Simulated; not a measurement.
Method: DFT PBE, scalar-relativistic, plane waves, PAW. Settings: cutoff 420 eV, Γ-centred meshes spaced at most about 0.3 Å⁻¹, and about 0.25 Å⁻¹ or finer for metals (2π included), Gaussian smearing. No spin polarisation in the final relaxations.

Temperature and zero-point effects are left out.

Two forms of MoC2 were relaxed alike.

1. Space group P4_2/mmc (No. 131), tetragonal, a = 3.108 Å, c = 5.664 Å. Mo has 8 C at 2.27 Å and 2 Mo at 2.83 Å; around C lie 1 C at 1.42 Å, 1 C at 1.69 Å and 4 Mo at 2.27 Å.

2. Space group P6_3mc (No. 186), hexagonal, a = 2.592 Å, c = 13.274 Å. Mo has 1 C at 2.17 Å, 6 Mo at 2.59 Å and 3 C at 2.61 Å; around C on its first site lie 3 C at 1.50 Å and 1 Mo at 2.17 Å; C on its second site is surrounded by 3 C at 1.50 Å, 6 C at 2.59 Å and 3 Mo at 2.61 Å.

Problem. Which form is favoured at zero pressure, and by what margin per atom?

Solution. Cell 2 is lower, by 279 meV/atom. Cell 1 has space group P4_2/mmc (No. 131), 9.1 Å³/atom and no gap on its mesh; cell 2 has space group P6_3mc (No. 186), 12.9 Å³/atom and no gap. Counting C atoms around Mo (those within 1.25 times the shortest such distance or 1.15 times the sum of covalent radii; a plus sign parts nearer from farther groups), cell 1 has Mo 8 and cell 2 has Mo 1+3. Cell 1 holds C–C chains (shortest 1.42 Å); cell 2 holds C–C nets (shortest 1.50 Å). Even the lower one lies +0.72 eV/atom against the reference forms of the elements (uncorrected), so neither is stable at this level. Both come from invented guesses.

No dispersion correction is applied, so the spacing and binding between layers, chains or molecules are poorly described (P6_3mc), and this can change margins and order among such cells. A magnetic state wasn't ruled out in cells without spin, among them P6_3mc. Cells relaxed within their symmetry can be saddle points.

The preference for the hexagonal form probably comes from its carbon network. Each C there has three C neighbours at 1.50 Å, as in a graphene-like sheet with σ bonds and some π bonding. In the tetragonal form the chain alternates between 1.42 and 1.69 Å, and the longer contact is weak even for a single bond, so the carbon is closer to linked C2 pairs. Eight Mo–C contacts at 2.27 Å evidently don't make up for this.

The nets are nonetheless stretched relative to graphite, while the Mo–Mo distance of 2.59 Å is shorter than in bcc Mo. This suggests a lattice mismatch that, along with the loss of bulk Mo cohesion, helps to explain the energy above the elements. That result fits the known preference of molybdenum for carbon-poorer carbides without extended C–C bonding. The ordering applies to zero pressure only: compression would favour the denser tetragonal cell, at least until the open layered one collapses.

Cost: of two of the runs behind this (PBE cell relaxation; inputs of 6 atoms), the shorter took 80 s of wall time and the longer 3 min, on one thread of Arm Neoverse V2. Launch command: `dft run input.yaml --threads 1 --pin off --max-ram 2560MiB --backend cpu --events-out ev --progress --plain --runs-dir out`. The hosts were shared, and the program was a development build.
